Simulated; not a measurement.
Theory: DFT PBE, scalar-relativistic, plane waves, PAW, and for the lanthanide a 4f-in-core norm-conserving potential. All cells share a 690 eV cutoff and Γ-centred k meshes spaced at most about 0.3 Å⁻¹ (about 0.25 or finer for metals, 2π included). No spin polarisation in the final relaxations.

Temperature and zero-point effects are left out. All come from trial cells, and lower structures may exist.

**Question.** These unrelaxed guesses for TmGaC are each relaxed within their symmetry. Order them by the energy at which they end, lowest first.
1.

Space group P6_3/mmc (No. 194). a = 4.197 Å, b = 4.197 Å, c = 7.421 Å, α = 90.00°, β = 90.00°, γ = 120.00°
```
atom  site  symmetry       x       y       z
  Tm    2a      -3m. 0.0000  0.0000  0.0000
  Ga    2d      -6m2  0.6667  0.3333  0.2500
   C    2c      -6m2  0.6667  0.3333  0.7500
```

2.

Space group P-6m2 (No. 187). a = 4.078 Å, b = 4.078 Å, c = 4.415 Å, α = 90.00°, β = 90.00°, γ = 120.00°
```csv
atom,site,symmetry,x,y,z
Tm,1e,-6m2,0.6667,0.3333,0.0000
Ga,1b,-6m2,0.0000,0.0000,0.5000
C,1d,-6m2,0.3333,0.6667,0.5000
```

3.

Space group Pmmm (No. 47). a = 3.689 Å, b = 3.714 Å, c = 3.743 Å, α = 90.00°, β = 90.00°, γ = 90.00°
```json
{"atom": "Tm", "site": "1a", "symmetry": "mmm", "x": "0.0000", "y": "0.0000", "z": "0.0000"}
{"atom": "Ga", "site": "1h", "symmetry": "mmm", "x": "0.5000", "y": "0.5000", "z": "0.5000"}
{"atom": "C", "site": "1f", "symmetry": "mmm", "x": "0.5000", "y": "0.5000", "z": "0.0000"}
```

4.

Space group P6/mmm (No. 191). a = 4.152 Å, b = 4.152 Å, c = 7.915 Å, α = 90.00°, β = 90.00°, γ = 120.00°
| atom | site | symmetry | x | y | z |
| --- | --- | --- | --- | --- | --- |
| Tm | 2e | 6mm | 0.0000 | 0.0000 | 0.8376 |
| Ga | 2c | -6m2 | 0.3333 | 0.6667 | 0.0000 |
| C | 2d | -6m2 | 0.3333 | 0.6667 | 0.5000 |

**Answer.** 3 (ends in P4/mmm, 0 meV/atom), 2 (ends in P-6m2, 180 meV/atom), 1 (ends in P6_3/mmc, 220 meV/atom), 4 (ends in P6/mmm, 0.54 eV/atom).

Cells relaxed within their symmetry can be saddle points. Some types were kept out of the candidates beforehand, so the set may lack a known form.

The lanthanide is trivalent by construction, without f bands, f moments or other valences.

Timing: 4 of the runs behind this (PBE cell relaxation; inputs of 3 to 6 atoms) took 2.9 to 4.8 min of wall time each, on one thread of Intel Xeon at 2.7 GHz. Launch command: `dft run input.yaml --threads 1 --pin off --max-ram 2560MiB --backend cpu --events-out ev --progress --plain --runs-dir out`. The hosts were shared, so the times are rough. The program was a development build.
